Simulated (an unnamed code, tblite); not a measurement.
# B$_{2}$SbN with GFN1-xTB from a Python script

These are simulated results from tblite 0.8.0, not measurements. The cell was built from a prototype and was relaxed with r2SCAN in plane waves (unnamed code). It may be hypothetical. All runs are without spin polarisation.

It is tetragonal, P-4m2 (No. 115); conventional cell a = 3.156 Å, c = 4.602 Å, 11.46 Å³ an atom. Around N lie 4 B at 1.78 Å; around B lie 2 N at 1.78 Å and 2 Sb at 2.17 Å; around Sb lie 4 B at 2.17 Å and 4 Sb at 3.16 Å.

tblite solves periodic systems at the zone centre alone, so the script builds a cluster of 3×3×2 conventional cells (72 atoms), which folds in a coarse mesh of k points.

run.py reads:

```python
import json
from ase import Atoms
from ase.build import make_supercell
from ase.units import Bohr, GPa, Hartree
from tblite.interface import Calculator

atoms = Atoms(['N', 'B', 'Sb', 'B'],
              cell=[[3.156314, 0.0, 0.0], [0.0, 3.156314, 0.0], [0.0, 0.0, 4.601643]],
              scaled_positions=[[0.0, 0.0, -0.0], [0.0, 0.5, 0.822659], [0.5, 0.5, 0.5], [0.5, 0.0, 0.177341]],
              pbc=True)
cluster = make_supercell(atoms, [[3, 0, 0], [0, 3, 0], [0, 0, 2]])
calc = Calculator('GFN1-xTB', cluster.numbers, cluster.positions / Bohr, lattice=cluster.cell[:] / Bohr, periodic=cluster.pbc)
calc.set('temperature', 0.02 / Hartree)
calc.set('max-iter', 150)
res = calc.singlepoint()
levels = res.get('orbital-energies') * Hartree
nv = round(res.get('orbital-occupations').sum() / 2)
cells = len(cluster) // len(atoms)
out = {'energy_per_cell': res.get('energy') * Hartree / cells, 'homo': levels[nv - 1], 'lumo': levels[nv],
       'stress': (-res.get('virial') * Hartree / cluster.get_volume() / GPa).tolist(), 'charges': res.get('charges')[:len(atoms)].tolist(), 'electrons': 2 * nv / cells}
json.dump(out, open('results.json', 'w'))
for key, value in out.items():
    print(key, value)
```

Command: `python run.py`.

Output:

```
------------------------------------------------------------
  cycle        total energy    energy error   density error
------------------------------------------------------------
      1     -148.8282289771  -1.4919223E+02   7.9935687E-01
      2     -151.5815956457  -2.7533667E+00   4.5842459E-01
      3     -153.2042881758  -1.6226925E+00   3.0337530E-01
      4     -153.5183568837  -3.1406871E-01   2.4820032E-02
      5     -153.5283926387  -1.0035755E-02   2.0779408E-03
      6     -153.5283909735   1.6652569E-06   1.2395080E-03
      7     -153.5284002279  -9.2544477E-06   8.8489052E-04
      8     -153.5284119980  -1.1770060E-05   8.5854711E-05
      9     -153.5284120481  -5.0165283E-08   6.0176201E-05
     10     -153.5284122483  -2.0014198E-07   3.4628478E-06
------------------------------------------------------------

energy_per_cell -232.09560507755648
homo -7.427857006668104
lumo -7.427855478032187
stress [[3.8104095765082335, -4.1465235519598817e-07, -1.0250972572617866e-06], [-4.1465235514004175e-07, 3.8103711515842535, -6.775080241605691e-07], [-1.0250972555827293e-06, -6.775080239026717e-07, -0.7155897504396681]]
charges [-0.4039351808524394, 0.07611120675127836, 0.2517154855437679, 0.07611846994058391]
electrons 16.0
```

The cycle table is in hartree for the whole cluster, and the lines after it are in eV (the energy for one cell). The printed stress is in GPa and positive in compression, and the pressure is its mean diagonal.

GFN1-xTB gives no gap at the points read. On the same cell, plane-wave PBE (unnamed code, 8×8×6 k points and the special points) gives no gap (an overlap of 0.57 eV at the points read) and r2SCAN no gap (an overlap of 0.46 eV at the points read); on shared hosts these took about 10 and 24 core-seconds on the 4-atom cell. Spin-orbit coupling, left out in all these runs, can cut or reorder the gap by tenths of an eV, up to about 1 eV with Pb or Bi.

The same script was run on cells scaled at fixed shape and fractional coordinates:

```csv
volume (Å³/atom),energy (meV/atom),"pressure (GPa, positive in compression)",gap (eV)
10.09,136.6,32.62,0.44
10.77,37.9,16.17,0.00
11.46,0.0,2.30,0.00
12.15,12.5,-7.72,0.00
12.84,63.6,-15.69,0.00
```

A Birch-Murnaghan fit puts the minimum at 11.62 Å³/atom, 1.4 % above the given cell, with a bulk modulus of 184 GPa at fixed shape.

xTB was fitted mostly to molecules, and a small cluster samples few k points, so gaps, pressures and kinks along a curve can be far from a solid's.

Spin-orbit coupling is left out, which matters wherever the heavy atoms make up the band edges.
